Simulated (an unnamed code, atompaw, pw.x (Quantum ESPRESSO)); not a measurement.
molybdenum: does the PAW (atompaw) potential hold in the solid?

molybdenum, PAW, made with atompaw 4.2.0.5 (LDA (PW92), scalar-relativistic). Core [Ar] 3d10, reference 4s2 4p6 4d5 5s0.5 5p0.5. Waves: 4s (bound): rc 1.20 bohr; 5s (bound): rc 2.25 bohr; 4p (bound): rc 2.15 bohr; 5p (bound): rc 2.25 bohr; 4d (bound): rc 1.40 bohr; 4d channel at 0.9 Ry: rc 1.40 bohr. Local part: bessel scheme, radius 2.25 bohr. Core correction: smooth core density matched at 1.80 bohr. Augmentation charge: sinc compensation charge, radius 2.05 bohr; PAW radius 2.25 bohr; waves and projectors: custom rrkj vanderbiltortho.

Atomic tests: cutoffs needed: 50 Ry and 90 Ry (the cutoffs (Ry, on a coarse ladder) from which the occupation-weighted sum of valence levels, in a spherical-Bessel basis at the reference potential, stays within 10 and 1 mRy of its value at 400 Ry); ghost test: no extra level below or beside the all-electron valence levels (s, p, d, f tested) (spherical-Bessel basis up to 400 Ry, 20 bohr box); lowest eigenvalue of the overlap operator: 0.09 (p channel).

Crystal test: bcc Mo in pw.x 7.5, no spin, 15³ k-points, Fermi–Dirac smearing 0.01 Ry, cutoffs 110/900 Ry. The reference is all-electron LAPW (unnamed code) with the same functional, mesh and smearing; V0 and B0 come from Birch–Murnaghan fits to the pressures at five volumes. Errors are pseudo minus all-electron; Δ is the rms difference of the E(V) curves that follow from these fits, minima aligned, over ±6 % about the mean V0. Mesh and smearing are coarse, so the numbers serve the comparison and aren't converged zero-temperature values; the lattice is a test structure that the element need not adopt.

| V (Å³/atom) | P all-electron (GPa) | P pseudo (GPa) |
| --- | --- | --- |
| 14.314 | 16.92 | 21.58 |
| 14.690 | 8.05 | 12.12 |
| 15.067 | 0.24 | 3.81 |
| 15.444 | -6.63 | -3.48 |
| 15.820 | -12.67 | -9.86 |

All-electron: a0 = 3.113 Å (V0 = 15.08 Å³/atom), B0 = 291.6 GPa.

Pseudopotential: mean pressure error (GPa): +3.66; a0 (Å): 3.125; a0 error (%): +0.39; B0 error (%): +1.0; Δ (meV/atom): 11.6.

Problem. At the middle volume, how do free energy and pressure move when the wave cutoff is lowered (ecutrho held at 900 Ry)?

Solution.

```tsv
cutoff (Ry)	shift of F (meV/atom)	shift of P (GPa)
50	+46.7	-2.61
66	+18.5	-0.06
88	+4.5	-0.32
```

The run at the middle volume (120 k-points, 11 iterations) took about 48 s on one core of a shared host (Intel(R) Xeon(R) Platinum 8488C, 192 threads, 744 GiB, load 47).
